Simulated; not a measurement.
Computed with an electronic-structure code, DFT PBE, scalar-relativistic, plane waves, PAW. All cells share a 420 eV cutoff and Γ-centred k meshes spaced about 0.3 Å⁻¹ or finer (0.25 for metals, 2π included). Collinear spin in cells that started with moments and kept them past the coarse steps, no spin elsewhere.

These are static total energies at zero pressure. All come from trial cells, and lower structures may exist.

**Question.** These unrelaxed guesses for InMoSe3 are each relaxed within their symmetry. Order them by the energy at which they end, lowest first.
A.

```cif
data_structure
_symmetry_space_group_name_H-M 'P4mm'
_symmetry_Int_Tables_number 99
_cell_length_a 4.5851
_cell_length_b 4.5851
_cell_length_c 5.8018
_cell_angle_alpha 90.000
_cell_angle_beta 90.000
_cell_angle_gamma 90.000
_cell_volume 121.97
loop_
_atom_site_label
_atom_site_type_symbol
_atom_site_symmetry_multiplicity
_atom_site_Wyckoff_symbol
_atom_site_fract_x
_atom_site_fract_y
_atom_site_fract_z
_atom_site_occupancy
In1 In 1 a 0.00000 0.00000 0.00000 1
Mo1 Mo 1 b 0.50000 0.50000 0.66200 1
Se1 Se 1 b 0.50000 0.50000 0.10590 1
Se2 Se 2 c 0.00000 0.50000 0.50000 1
```

B.

```cif
data_structure
_symmetry_space_group_name_H-M 'P-6m2'
_symmetry_Int_Tables_number 187
_cell_length_a 3.5500
_cell_length_b 3.5500
_cell_length_c 22.0000
_cell_angle_alpha 90.000
_cell_angle_beta 90.000
_cell_angle_gamma 120.000
_cell_volume 240.11
loop_
_atom_site_label
_atom_site_type_symbol
_atom_site_symmetry_multiplicity
_atom_site_Wyckoff_symbol
_atom_site_fract_x
_atom_site_fract_y
_atom_site_fract_z
_atom_site_occupancy
In1 In 2 g 0.00000 0.00000 0.93600 1
Mo1 Mo 2 h 0.33333 0.66667 0.65500 1
Se1 Se 2 h 0.33333 0.66667 0.86500 1
Se2 Se 2 g 0.00000 0.00000 0.72500 1
Se3 Se 2 g 0.00000 0.00000 0.58400 1
```

C.

```cif
data_structure
_symmetry_space_group_name_H-M 'P6_3/mmc'
_symmetry_Int_Tables_number 194
_cell_length_a 6.8523
_cell_length_b 6.8523
_cell_length_c 5.7387
_cell_angle_alpha 90.000
_cell_angle_beta 90.000
_cell_angle_gamma 120.000
_cell_volume 233.36
loop_
_atom_site_label
_atom_site_type_symbol
_atom_site_symmetry_multiplicity
_atom_site_Wyckoff_symbol
_atom_site_fract_x
_atom_site_fract_y
_atom_site_fract_z
_atom_site_occupancy
In1 In 2 d 0.33333 0.66667 0.75000 1
Mo1 Mo 2 a 0.00000 0.00000 0.00000 1
Se1 Se 6 h 0.15450 0.84550 0.25000 1
```

**Answer.** B (ends in P-6m2, 0 meV/atom), C (ends in P6_3/mmc, hexagonal perovskite (2H) type, 194 meV/atom), A (ends in P4mm, 287 meV/atom).

No dispersion correction is applied, so the spacing and binding between layers, chains or molecules are poorly described (P-6m2, P4mm), and this can change margins and order among such cells. The magnetic state reached may not be the lowest. With atoms moved at random, P-6m2 came back. Without a clear test, and held by symmetry: P6_3/mmc and P4mm. Some candidate types were left out of the draw beforehand, so a known form may be missing.

Cost: 6 of the runs behind this (PBE cell relaxation; inputs of 5 to 10 atoms) needed 82 s to 15 min of wall time each (median 4.1 min), on one thread of AMD EPYC 7R43 (Zen 3). Launch command: `dft run input.yaml --threads 1 --pin off --max-ram 2560MiB --backend cpu --events-out ev --progress --plain --runs-dir out`. The hosts were shared, and the program was a development build.
